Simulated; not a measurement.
Computed with DFT PBE, scalar-relativistic, plane waves, PAW. Settings: cutoff 420 eV, Γ-centred meshes spaced at most about 0.3 Å⁻¹, and about 0.25 Å⁻¹ or finer for metals (2π included), Gaussian smearing. No spin polarisation.

Temperature and zero-point effects are left out.

Two forms of SnPb₃Se₄ were relaxed alike.

A. Space group Pm-3m (No. 221), cubic, a = 6.182 Å. Sn is surrounded by 6 Se at 3.09 Å; Pb is surrounded by 6 Se at 3.09 Å; around Se on a site of symmetry m-3m lie 6 Pb at 3.09 Å; Se on a site of symmetry 4/mmm is surrounded by 2 Sn at 3.09 Å and 4 Pb at 3.09 Å.

B. Space group P4/mmm (No. 123), tetragonal, a = 4.371 Å, c = 12.363 Å. Around Sn lie 6 Se at 3.04–3.09 Å; Pb on a site of symmetry 4mm is surrounded by 6 Se at 3.08–3.11 Å; Pb on a site of symmetry 4/mmm has 6 Se at 3.09–3.14 Å; Se on a site of symmetry 4/mmm has 2 Pb at 3.08 Å and 4 Sn at 3.09 Å; around Se on a site of symmetry 4mm lie 1 Sn at 3.04 Å and 5 Pb at 3.09–3.14 Å; 1 more site not described.

Problem. Which placement of the atoms is lower in energy, and by how much?

Solution. They are level within the accuracy (under 1 meV/atom apart). The two share one framework of sites and differ in which element sits where. A has Sn and Pb ordered on rock salt sites, space group Pm-3m (No. 221), 29.5 Å³/atom and no gap on its mesh; B has Sn and Pb ordered on rock salt sites, space group P4/mmm (No. 123), 29.5 Å³/atom and no gap. Counting Se atoms around Pb and Sn (those within 1.25 times the shortest such distance or 1.15 times the sum of covalent radii; the shortest distance is added where it is long for a bond), A has Sn 6 from 3.1 Å, Pb 6 and B has Sn 6, Pb 6. Both come from invented guesses. Shaken at random and relaxed again, B came back.

For metals, differences of a few meV/atom aren't resolved. These runs have no spin–orbit coupling, which can matter for Pb. The zero gap of Pm-3m, P4/mmm may come from the functional, which often closes small gaps. Cells without such a test can be saddle points.
